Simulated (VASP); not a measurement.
A VASP 6.6.1 single-point calculation on GeSe

INCAR

```
LCHARG = .FALSE.
LREAL = .FALSE.
NELM = 77
LWAVE = .FALSE.
GGA = PE
SIGMA = 0.02
PREC = Accurate
NBANDS = 14
EDIFF = 1E-7
ENCUT = 200
ISIF = 2
ISMEAR = -1
IBRION = -1
NSW = 0
LASPH = .TRUE.
```

KPOINTS

```
KPOINTS created by Atomic Simulation Environment
0
Gamma
8 8 8
0 0 0
```

POSCAR

```
Ge Se
 1.0000000000000000
    -0.0352793865000000    2.8037200846000001    2.8037200846000001
     2.8037200846000001   -0.0352793865000000    2.8037200846000001
     2.8037200846000001    2.8037200846000001   -0.0352793865000000
 Ge  Se
   1   1
Cartesian
  0.0000000000000000  0.0000000000000000  0.0000000000000000
  2.7860803913499996  2.7860803913499996  2.7860803913499996
```

The recommended PBE PAW datasets give the neutral cell 20 valence electrons.

Command

```
mpirun -np 1 vasp_std
```

OSZICAR

```
N       E                     dE             d eps       ncg     rms          rms(c)
DAV:   1     0.753194930532E+02    0.75319E+02   -0.68570E+03  1848   0.118E+03
DAV:   2    -0.219942050640E+01   -0.77519E+02   -0.75926E+02  2198   0.260E+02
DAV:   3    -0.685377418406E+01   -0.46544E+01   -0.46497E+01  2072   0.581E+01
DAV:   4    -0.689178613248E+01   -0.38012E-01   -0.38011E-01  2096   0.573E+00
DAV:   5    -0.689207075313E+01   -0.28462E-03   -0.28462E-03  1988   0.445E-01    0.347E+00
DAV:   6    -0.666582616511E+01    0.22624E+00   -0.64014E-01  2198   0.926E+00    0.202E+00
DAV:   7    -0.666445028275E+01    0.13759E-02   -0.10835E-01  2210   0.349E+00    0.977E-01
DAV:   8    -0.666817144318E+01   -0.37212E-02   -0.68644E-03  1820   0.589E-01    0.116E-01
DAV:   9    -0.666826854420E+01   -0.97101E-04   -0.72920E-04  2204   0.159E-01    0.372E-02
DAV:  10    -0.666828674457E+01   -0.18200E-04   -0.21202E-04  2114   0.192E-01    0.136E-02
DAV:  11    -0.666829026591E+01   -0.35213E-05   -0.18987E-05  1850   0.257E-02    0.881E-03
DAV:  12    -0.666828957455E+01    0.69136E-06   -0.37229E-06  2120   0.197E-02    0.142E-03
DAV:  13    -0.666828961204E+01   -0.37486E-07   -0.16353E-07  1716   0.268E-03
   1 F= -.66682896E+01 E0= -.66681699E+01  d E =-.239346E-03
```

From OUTCAR

```
k-points           NKPTS =     65   k-points in BZ     NKDIM =     65   number of bands    NBANDS=     14

   NELECT =      20.0000    total number of electrons

   dimension x,y,z NGX =    18 NGY =   18 NGZ =   18
   dimension x,y,z NGXF=    36 NGYF=   36 NGZF=   36

  energy-cutoff  :      200.00
  volume of cell :       44.91
      direct lattice vectors                 reciprocal lattice vectors
    -0.035279387  2.803720085  2.803720085    -0.175003314  0.177233454  0.177233454
     2.803720085 -0.035279387  2.803720085     0.177233454 -0.175003314  0.177233454
     2.803720085  2.803720085 -0.035279387     0.177233454  0.177233454 -0.175003314

 k-points in reciprocal lattice and weights: KPOINTS created by Atomic Simulation Env
   0.00000000  0.00000000  0.00000000       0.002
   0.12500000  0.00000000  0.00000000       0.012
   0.25000000  0.00000000  0.00000000       0.012
   0.37500000  0.00000000  0.00000000       0.012
   0.50000000  0.00000000  0.00000000       0.006
   0.12500000  0.12500000  0.00000000       0.012
   0.25000000  0.12500000 -0.00000000       0.023
   0.37500000  0.12500000  0.00000000       0.023
   ...

 E-fermi :   5.1394

 k-point     1 :       0.0000    0.0000    0.0000
  band No.  band energies     occupation
      1     -21.2142      2.00000
      2     -21.2142      2.00000
      3     -21.1336      2.00000
      4     -21.0842      2.00000
      5     -21.0842      2.00000
      6      -9.7282      2.00000
      7      -0.5541      2.00000
      8       2.7463      2.00000
      9       2.7463      2.00000
     10       2.9383      2.00000
     11       9.0353      0.00000
     12       9.1083      0.00000
     13       9.1083      0.00000
     14      11.0130      0.00000

 k-point     2 :       0.1250    0.0000    0.0000
  band No.  band energies     occupation
      1     -21.2594      2.00000
      2     -21.2527      2.00000
      3     -21.2334      2.00000
      4     -21.1809      2.00000
      5     -21.1702      2.00000
      6      -9.5783      2.00000
      7      -1.2570      2.00000
      8       2.7601      2.00000
      9       2.9178      2.00000
     10       3.2222      2.00000
     11       8.2807      0.00000
     12       8.3290      0.00000
     13       8.3805      0.00000
     14      11.0834      0.00000

 k-point     3 :       0.2500    0.0000    0.0000
  band No.  band energies     occupation
      1     -21.2500      2.00000
      2     -21.2385      2.00000
      3     -21.2080      2.00000
      4     -21.1946      2.00000
      5     -21.1854      2.00000
      6      -9.1587      2.00000
      7      -2.6159      2.00000
      8       2.8289      2.00000
      9       2.9595      2.00000
     10       3.9281      2.00000
     11       7.0366      0.00000
     12       7.0636      0.00000
     13       7.1549      0.00000
     14      11.6164      0.00000

 k-point     4 :       0.3750    0.0000    0.0000
  band No.  band energies     occupation
      1     -21.2173      2.00000
      2     -21.1910      2.00000
      3     -21.1756      2.00000
      4     -21.1499      2.00000
      5     -21.1453      2.00000
      6      -8.6036      2.00000
      7      -3.8723      2.00000
      8       2.9570      2.00000
      9       3.0495      2.00000
     10       4.5267      2.00000
     11       5.9787      0.00000
     12       6.0843      0.00000
     13       6.1757      0.00000
     14      12.9570      0.00000

 ...

  Total      -20.4388181    -20.4388181    -20.4388181      0.1255515      0.1255515      0.1255515
  in kB     -729.1419707   -729.1419707   -729.1419707      4.4789705      4.4789705      4.4789705
  external PRESSURE =    -729.1419707 kB  Pullay stress =       0.0000000 kB

 POSITION                                       TOTAL-FORCE (eV/Angst)
 -----------------------------------------------------------------------------------
      0.00000      0.00000      0.00000         0.000000      0.000000     -0.000000
      2.78608      2.78608      2.78608         0.000000      0.000000      0.000000
 -----------------------------------------------------------------------------------
    total drift:                               -0.000000      0.000000      0.000000

  FREE ENERGIE OF THE ION-ELECTRON SYSTEM (eV)
  ---------------------------------------------------
  free  energy   TOTEN  =        -6.6682896120 eV

  energy  without entropy=       -6.6680502658  energy(sigma->0) =       -6.66816994
```

It converged. Results: gap between bands v and c on the k mesh -0.10 eV (bands overlap: a metal); least direct gap on the k mesh 0.03 eV; pressure -72.9 GPa. Band v is the last that the valence electrons fill when counted band by band, and c is the next.

These settings aren't sound, so the numbers aren't properties of the crystal.

On sound settings PBE gives a gap of -0.05 eV on its mesh and a pressure of 0.7 GPa for the intended cell.

The run took about 7.6 s on one core of a shared host (Intel Xeon Platinum 8488C) and held 0.12 GiB at most.
